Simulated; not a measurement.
## 5 guesses for Be2CdTe3 and where they end

Computed with DFT PBE, scalar-relativistic, plane waves, PAW. Settings: cutoff 420 eV, Γ-centred meshes spaced at most about 0.3 Å⁻¹, and about 0.25 Å⁻¹ or finer for metals (2π included), Gaussian smearing. No spin polarisation in the final relaxations.

Each guess was relaxed in cell and atoms at zero pressure, within the symmetry of its start. Temperature and zero-point effects are left out. Coordination counts Te atoms around Be and Cd (those within 1.25 times the shortest such distance or 1.15 times the sum of covalent radii, 1.27 where that leaves under three; a plus sign parts nearer from farther groups; the shortest distance is added where it exceeds 1.18 times the sum of covalent radii).

```tsv
guess	made from	start group	V start (Å³/atom)	end group	V end (Å³/atom)	coordination at the end	gap on mesh (eV)	E over the lowest end (meV/atom)
1	YbB2Rh3 type	P6/mmm	23.5	P6/mmm	25.4	Be 6, Cd 12 from 4.0 Å	0	101
2	random cell	P6/mmm	24.1	P6/mmm	23.7	Be 2 from 2.8 Å, Cd 2	0	437
3	TlAg3Te2 type	Cmmm	24.6	Cmmm	32.5	Be 2, Cd 4	0	0
4	Hf2Al3Au type	R-3m	23.0	?	?	?	?	?
5	Eu2CuSi3 type	P-6m2	25.1	P-6m2	24.9	Be 6+3 from 3.2 Å, Cd 5	0	471
```

Guess 4 as it starts:

Space group R-3m:H (No. 166). a = 5.834 Å, b = 5.834 Å, c = 14.029 Å, α = 90.00°, β = 90.00°, γ = 120.00°
```json
{"atom": "Be", "site": "6c", "symmetry": "3m", "x": "0.3333", "y": "0.6667", "z": "0.0434"}
{"atom": "Cd", "site": "3a", "symmetry": "-3m", "x": "0.0000", "y": "0.0000", "z": "0.0000"}
{"atom": "Te", "site": "9d", "symmetry": ".2/m", "x": "0.3333", "y": "0.1667", "z": "0.1667"}
```

Question: Predict the end of this guess and its energy over the lowest end.

Answer: It ends in space group R-3m (No. 166), with a = 9.164 Å, c = 7.187 Å, 29.0 Å³/atom and no gap. It lies 0.35 eV/atom over the lowest end, above guess 1 and below guess 2. Counting Te atoms around Be and Cd, this end has Be 3 from 3.0 Å, Cd 6 and the lowest (guess 3) has Be 2, Cd 4.

Space group R-3m:H (No. 166). a = 9.164 Å, b = 9.164 Å, c = 7.187 Å, α = 90.00°, β = 90.00°, γ = 120.00°
| atom | site | symmetry | x | y | z |
| --- | --- | --- | --- | --- | --- |
| Be | 6c | 3m | 0.0000 | 0.0000 | 0.3550 |
| Cd | 3a | -3m | 0.0000 | 0.0000 | 0.0000 |
| Te | 9d | .2/m | 0.3333 | 0.1667 | 0.1667 |

Energies over the elements count from the elements' standard structures at the same level, with no fitted energy shifts.

Question: Is the lowest end bound against the elements?

Answer: No: its formation energy is +0.27 eV/atom. A positive value: parting into the elements would lower its energy.

No dispersion correction is applied, so the spacing and binding between layers, chains or molecules are poorly described (Cmmm), and this can change margins and order among such cells. These runs have no spin–orbit coupling, which can matter for Te. The reference form of Te is held partly by dispersion forces, which this level lacks. Cells relaxed within their symmetry can be saddle points. A lower structure may well exist outside this small set. Some candidate types were left out of the draw beforehand, so a known form may be missing.

Cost: 5 of the runs behind this (PBE cell relaxation; inputs of 6 atoms) took 65 s to 18 min of wall time each (median 3.2 min), on one thread of Arm Neoverse V2. Launch command: `dft run input.yaml --threads 1 --pin off --max-ram 2560MiB --backend cpu --events-out ev --progress --plain --runs-dir out`. The hosts were shared, so the times are rough. The program was a development build.
